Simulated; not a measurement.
**ThAs (rocksalt): exact exchange against the cheap answer (a further series)**

Aim: see how the gap and pressure of ThAs (rocksalt) move with the amount and range of exact exchange, and what each run costs.

Program: an electronic-structure code. Level of theory: DFT at several levels, plane waves, PAW. These are calculated values, not measurements.

1 further run of the same task is left out (it didn't finish).

## Step 1: The structure to begin with

It takes space group Fm-3m (No. 225, cubic). The conventional cell has a = 5.972 Å, b = 5.972 Å, c = 5.972 Å, α = 90.00°, β = 90.00°, γ = 90.00°. Around Th (site symmetry m-3m) lie 6 As at 2.99 Å. As (site symmetry m-3m) is surrounded by 6 Th at 2.99 Å.

Coordinates:

```cif
data_structure
_symmetry_space_group_name_H-M 'P 1'
_symmetry_Int_Tables_number 1
_cell_length_a 4.2228
_cell_length_b 4.2228
_cell_length_c 4.2228
_cell_angle_alpha 60.000
_cell_angle_beta 60.000
_cell_angle_gamma 60.000
_cell_volume 53.25
loop_
_atom_site_label
_atom_site_type_symbol
_atom_site_fract_x
_atom_site_fract_y
_atom_site_fract_z
_atom_site_occupancy
Th1 Th 0.50000 0.50000 0.50000 1
As1 As 0.00000 0.00000 0.00000 1
```

At PBE, an earlier run found 2.05 GPa for this cell of 26.624 Å³/atom (8×8×8 mesh), no gap.

All runs below keep this geometry.

Levels to run, all on a 6×6×6 mesh: PBE0 form (fraction 0.15); HSE06; revPBE0. Hardware: 4 threads of Arm Neoverse V1, shared host.

An earlier series ran PBE on this mesh: volume 26.624 Å³/atom, pressure 2.02 GPa, metallic.

## Step 2: PBE0 form (fraction 0.15)

The input, input.yaml:

```yaml
crystal:
  lattice:
    - [0.0, 2.9860014484, 2.9860014484]
    - [2.9860014484, 0.0, 2.9860014484]
    - [2.9860014484, 2.9860014484, 0.0]
  atoms:
    - { symbol: Th, position: [0.5, 0.5, 0.5] }
    - { symbol: As, position: [0.0, 0.0, 0.0] }
basis:
  ecutwfc: 420
  ecutrho_ratio: 4
kpoints:
  mp_grid: { grid: [6, 6, 6] }
hamiltonian:
  xc: { exchange: pbe, correlation: pbe, exx: { coeff: 0.15 } }
scf:
  occupations: { method: gaussian, width: 0.05 }
  n_extra_bands: 9
output:
  forces: true
  stress: true
  eigenvalues: true
  populations: true
  hubbard: { sites: [{ species: Th, l: f }] }
  dos: { projected: true, de: 0.02 }
```

Command:

```console
$ dft run input.yaml --threads 4 --pin off --max-ram 6144MiB --backend cpu --events-out ev --progress --plain --runs-dir out
```

What it wrote, shortened:

```text
Warning: output.stress: scf.convergence.dr2_threshold = 1e-7 eV (the SCF's general default) is looser than the 2e-10 eV advised for a printed stress (1e-10 eV for each atom of the cell: 2). What an SCF threshold leaves in a stress goes as its square root, and in the free energy as the [...]
Warning: output.stress: scf.exx.energy_threshold = 1e-6 eV is looser than the 2e-8 eV advised for a stress under a hybrid functional (1e-8 eV for each atom of the cell: 2). Every SCF of the exchange loop can meet its threshold on dr2 while the loop round them stops early: no threshold on [...]
Warning: RAYON_NUM_THREADS=4 ignored (pool sized by the plan → 4); use --threads N
Th: projections on atomic orbitals take those of the free atom [Xe 4f14 5d10] 5f0 6s2 6p6 6d2 7s2, of charge +0.00 (hamiltonian.pseudopotentials.projection_atoms); the dataset's partial waves leave at most 9.8e-5 of an orbital's norm unspanned inside its sphere
scf.n_extra_bands = 9 over 14 filled bands (N_el = 27.0): the run solves 23 bands
[...]
Pseudopotentials: kind: paw
Pseudopotential: Th, paw, valence charge 12, recommended cutoff 420 eV (normal), Th.paw
Pseudopotential: As, paw, valence charge 15, recommended cutoff 420 eV (normal), As.paw
Functional definition: unnamed
[...]
Crystal: 2 atoms, lattice volume = 53.248 Å³
Basis set: ecut = 420 eV, 1037 PW (Γ), exchange–correlation on 60×60×60 points (8 copies of the dense FFT grid, shifted against one another)
Bands: 23, of which v1, the nominal top of the filled ones, is band 14 counted from 1 (13 counted from 0)
Symmetry: 48 space group operations
Space group: Fm-3m (ITA 225), of the structure as read, at distance tolerance 3.8e-5 Å
k-points: 16 of 216
[...]
Frozen-core exchange: fock
[...]
SCF 2 stopped early in 7 iterations: F = -18092.677337 eV  dr2 = 4.29e-6
hybrid outer 1: dexx = +4.745e-3 eV, tail = 1.95e-5 eV
Frozen-core exchange: fock
[...]
SCF iter   5: F=-18092.677492 eV  HF=-18092.677492 eV  |F-HF|=1.42e-10  |Δ(HF+E_count)|=   1.20e-9  Δρ=5.99e-7  dr2=1.23e-8  ethr=6.19e-12  ⟨swp⟩=4.0  Hψ=782  notcnv=0
[...]
hybrid outer 2: dexx = +1.120e-6 eV, tail = 2.72e-8 eV, Δε = 3.38e-3 eV (about 1.41e-4 eV left of the loop's levels)
hybrid SCF converged: 2 outer / 12 inner (+6 warm-up), last move |dexx| = 1.12e-6 eV, tail = 2.72e-8 eV
Stability not checked: this state was not tested for a lower state beside it, because the functional holds exact exchange (a hybrid, or Hartree-Fock), whose exchange loop this test does not read (fock_operator; see scf.lower_state_search)
Free energy (F): -18092.677492 eV
Frozen-core exchange: fock
[...]
E sigma→0 (E₀):  -18092.677314 eV
Entropy (-TS):   -0.000357 eV (-0.179 meV/atom)
Fermi energy:    14.199245 eV
[...]
--- Forces (eV/Å), atoms counted from 1 ---
  atom   1  Th     0.00000000    -0.00000000    -0.00000000
  atom   2  As    -0.00000000     0.00000000     0.00000000
[...]
--- Stress (GPa, compression-positive) ---
        1.164244       0.000000      -0.000000
       -0.000000       1.164244       0.000000
       -0.000000      -0.000000       1.164244
  P = ⅓ Tr σ = 1.1642 GPa (11.642 kbar)
--- Band table (eV; the first three rows and the last of 16) ---
[... band rows left out ...]
[...]
--- Löwdin populations: 2 sites ---
  site symbol       q [e]
     0     Th     11.6870
     1     As     15.2630
  spilling = 0.001852 (of n_electrons = 27.000000)
--- Occupation matrices: 1 shell (Löwdin-built; ε = 2.00e-2, provisional) ---
  Th0 f_5F: site group Oh (m-3m)
  Th0 f_5F -      Tr n = 0.2457  λ = 0.020 0.026 0.026 0.026 0.049 0.049 0.049  [4× z(x2-y2) 0.25 (T2u 0.75) T2u(0.75) | 3× z3 0.33 (T1u 1.00) T1u(1.00)]
  Tr n, λ and their labels are of the run-group-symmetrised matrices; stabiliser: 96 of 96 elements of G0×{1,Θ} (closed), max defect 2.2e-16 at τ = 4.2e-3
```

It took 22 s on 4 threads of Arm Neoverse V1, shared host; peak memory 1.9 GiB.

In short: volume 26.624 Å³/atom, pressure 1.16 GPa, no gap.

Counts of states by energy window, in eV from the Fermi level:

```tsv
from	to	total	Th 5f	Th 6d	As 4p
-7	-6	0.00	0.00	0.00	0.00
-6	-5	0.73	0.01	0.20	0.36
-5	-4	1.12	0.04	0.27	0.61
-4	-3	3.36	0.12	1.13	1.93
-3	-2	0.80	0.09	0.21	0.48
-2	-1	0.27	0.04	0.16	0.06
-1	0	0.75	0.19	0.43	0.09
0	1	1.17	0.42	0.58	0.07
1	2	2.40	1.43	0.78	0.04
```

The projection uses the shells of the potentials' files: it has no valence p orbitals on Th, so such weight is missing from the shares.

## Step 3: HSE06

Changes to input.yaml since step 2:

```diff
@@ -14,3 +14,3 @@
 hamiltonian:
-  xc: { exchange: pbe, correlation: pbe, exx: { coeff: 0.15 } }
+  xc: hse06
 scf:
```

Command:

```console
$ dft run input.yaml --threads 4 --pin off --max-ram 6144MiB --backend cpu --events-out ev --progress --plain --runs-dir out
```

What it wrote, shortened:

```text
Warning: output.stress: scf.convergence.dr2_threshold = 1e-7 eV (the SCF's general default) is looser than the 2e-10 eV advised for a printed stress (1e-10 eV for each atom of the cell: 2). What an SCF threshold leaves in a stress goes as its square root, and in the free energy as the [...]
Warning: output.stress: scf.exx.energy_threshold = 1e-6 eV is looser than the 2e-8 eV advised for a stress under a hybrid functional (1e-8 eV for each atom of the cell: 2). Every SCF of the exchange loop can meet its threshold on dr2 while the loop round them stops early: no threshold on [...]
Warning: RAYON_NUM_THREADS=4 ignored (pool sized by the plan → 4); use --threads N
Th: projections on atomic orbitals take those of the free atom [Xe 4f14 5d10] 5f0 6s2 6p6 6d2 7s2, of charge +0.00 (hamiltonian.pseudopotentials.projection_atoms); the dataset's partial waves leave at most 9.8e-5 of an orbital's norm unspanned inside its sphere
scf.n_extra_bands = 9 over 14 filled bands (N_el = 27.0): the run solves 23 bands
[...]
[... 2 set-up lines as earlier in the session ...]
[...]
Free energy (F): -18096.397393 eV
Frozen-core exchange: fock
[...]
E sigma→0 (E₀):  -18096.396937 eV
Entropy (-TS):   -0.000911 eV (-0.456 meV/atom)
Fermi energy:    14.186016 eV
[...]
--- Forces (eV/Å), atoms counted from 1 ---
  atom   1  Th     0.00000000     0.00000000    -0.00000000
  atom   2  As    -0.00000000     0.00000000     0.00000000
[...]
--- Stress (GPa, compression-positive) ---
        0.692455       0.000000       0.000000
        0.000000       0.692455      -0.000000
        0.000000      -0.000000       0.692455
  P = ⅓ Tr σ = 0.6925 GPa (6.925 kbar)
--- Band table (eV; the first three rows and the last of 16) ---
[... band rows left out ...]
[...]
--- Löwdin populations: 2 sites ---
  site symbol       q [e]
     0     Th     11.6602
     1     As     15.2874
  spilling = 0.001941 (of n_electrons = 27.000000)
--- Occupation matrices: 1 shell (Löwdin-built; ε = 2.00e-2, provisional) ---
  Th0 f_5F: site group Oh (m-3m)
  Th0 f_5F -      Tr n = 0.2244  λ = 0.017 0.024 0.024 0.024 0.045 0.045 0.045  [4× z(x2-y2) 0.25 (T2u 0.75) T2u(0.75) | 3× z3 0.33 (T1u 1.00) T1u(1.00)]
  Tr n, λ and their labels are of the run-group-symmetrised matrices; stabiliser: 96 of 96 elements of G0×{1,Θ} (closed), max defect 2.0e-16 at τ = 4.2e-3
```

It took 23 s on 4 threads of Arm Neoverse V1, shared host; peak memory 1.9 GiB.

This gives: volume 26.624 Å³/atom, pressure 0.69 GPa, metallic.

States per cell in windows of 1 eV (zero at the Fermi level), total and by projection:

```tsv
from	to	total	Th 5f	Th 6d	As 4p
-7	-6	0.01	0.00	0.00	0.00
-6	-5	0.75	0.01	0.20	0.37
-5	-4	1.08	0.04	0.26	0.59
-4	-3	3.26	0.10	1.09	1.89
-3	-2	0.91	0.09	0.23	0.55
-2	-1	0.21	0.03	0.13	0.04
-1	0	0.72	0.15	0.45	0.09
0	1	1.26	0.41	0.67	0.09
1	2	1.88	0.94	0.76	0.04
2	3	5.57	4.41	0.83	0.06
```

The projection uses the shells of the potentials' files: it has no valence p orbitals on Th, so such weight is missing from the shares.

(Part 1 of 2 ends here.)
